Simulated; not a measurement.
**Ca (diamond type): a single-point run**

Wanted: a converged single-point run for Ca (diamond type), and a check of what comes out. The structure is shown as the input types it.

This is Ca in the diamond structure; at room conditions it is fcc.

Method: DFT, PBE, all-electron LAPW, scalar-relativistic.

### Step 1. The system as given

It takes space group Fd-3m (No. 227, cubic). Conventional cell: a = 8.600 Å, b = 8.600 Å, c = 8.600 Å, α = 90.00°, β = 90.00°, γ = 90.00°. Ca (site symmetry -43m) has 4 Ca at 3.72 Å in its first shell of neighbours.

Coordinates:

```
CELL_PARAMETERS angstrom
0.00000 4.30013 4.30013
4.30013 0.00000 4.30013
4.30013 4.30013 0.00000
ATOMIC_POSITIONS crystal
Ca 0.87500 0.87500 0.87500
Ca 0.12500 0.12500 0.12500
```

### Step 2. The run

input.yaml

```yaml
crystal:
  lattice:
    - [0.0, 4.3001276577, 4.3001276577]
    - [4.3001276577, 0.0, 4.3001276577]
    - [4.3001276577, 4.3001276577, 0.0]
  atoms:
    - { symbol: Ca, position: [-0.125, -0.125, -0.125] }
    - { symbol: Ca, position: [0.125, 0.125, 0.125] }
kpoints:
  mp_grid: { grid: [10, 10, 10] }
  band_path:
    path:
      - [0.0, 0.0, 0.0]
      - [0.5, 0.0, 0.5]
      - [0.625, 0.25, 0.625]
      - [0.375, 0.375, 0.75]
      - [0.0, 0.0, 0.0]
      - [0.5, 0.5, 0.5]
      - [0.5, 0.25, 0.75]
      - [0.5, 0.0, 0.5]
    npoints: 14
scf:
  occupations: { method: fermi_dirac, width: 0.08 }
  max_iter: 50
hamiltonian:
  xc: pbe
  pseudopotentials: { kind: all_electron, lapw: { basis_error: 0.001 } }
output:
  forces: true
  stress: true
  eigenvalues: true
  populations: true
magnetization:
  spin_polarized: true
  initial_magnetization: 15
```

Launch:

```bash
dft run input.yaml --threads 1 --pin off --max-ram 2048MiB --backend cpu --events-out ev --progress --plain --runs-dir out
```

Q: Will this input give a usable result? If not, why, and what should change?

The program finished normally, with warnings (seeded moment not kept). Its log warns: «the starting moments were not kept: the SCF closed with an absolute magnetisation of 2.8e-5 μB, where they sum to 15 μB in size (2 sites) ...»

In the input, magnetization.spin_polarized is true; magnetization.initial_magnetization is 15. A typed moment is only a start; here the run ends at the energy of the run without it (within 1 meV an atom), so the result stands.

No remedy is needed.

Time and hardware: of two timed runs behind this (inputs of 2 atoms), the shorter took 12 s of wall time and the longer 53 s, on one thread of Arm Neoverse V1. The hosts were shared with other jobs. The program was a development build.
